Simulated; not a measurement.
# Relaxing phosphorus (dhcp)

The calculation used DFT, LDA (PW92), plane waves (420 eV) with PAW, scalar-relativistic. The PAW files were generated under PBE, with cores re-solved for the functional.

k-point mesh 13×13×4, Fermi-Dirac smearing 0.1 eV, no spin polarisation. Cell and atoms relax.

Starting structure:

```xyz
4
Lattice="2.7819 0.0000 0.0000 -1.3909 2.4092 0.0000 0.0000 0.0000 9.0855" Properties=species:S:1:pos:R:3 pbc="T T T"
P     0.0000    0.0000    0.0000
P     0.0000    0.0000    4.5428
P     0.0000    1.6061    2.2714
P     1.3909    0.8031    6.8142
```

Task: What cell does the relaxation end in?

Result: P6_3/mmc with a = 2.598 Å, c = 9.585 Å (c/a = 3.689); 14.01 Å³ per atom against 15.22 at the start (-8.0 %).

Task: How much energy does the relaxation gain?

Result: 57.3 meV per atom.

Path of the relaxation (the plane waves are chosen anew near the end, which can shift the energy a little):

| step | E − E(final) (meV/atom) | V (Å³/atom) | P (GPa) | max force (eV/Å) |
| --- | --- | --- | --- | --- |
| 0 | 57.29 | 15.223 | -7.98 | 0.000 |
| 1 | 19.79 | 13.909 | -0.02 | 0.000 |
| 2 | 15.99 | 13.833 | 0.51 | 0.000 |
| 3 | 1.40 | 13.783 | 1.39 | 0.000 |
| 4 | 0.08 | 14.000 | 0.13 | 0.000 |
| 5 | 0.01 | 13.998 | 0.04 | 0.000 |
| 6 | 0.01 | 13.998 | 0.04 | 0.000 |
| 7 | 0.00 | 14.007 | 0.00 | 0.000 |
| 8 | 0.00 | 14.007 | 0.00 | 0.000 |

The run behind this (4 atoms in its input) took 20 s (wall time) on 2 threads (processor not recorded). The program was a development build.
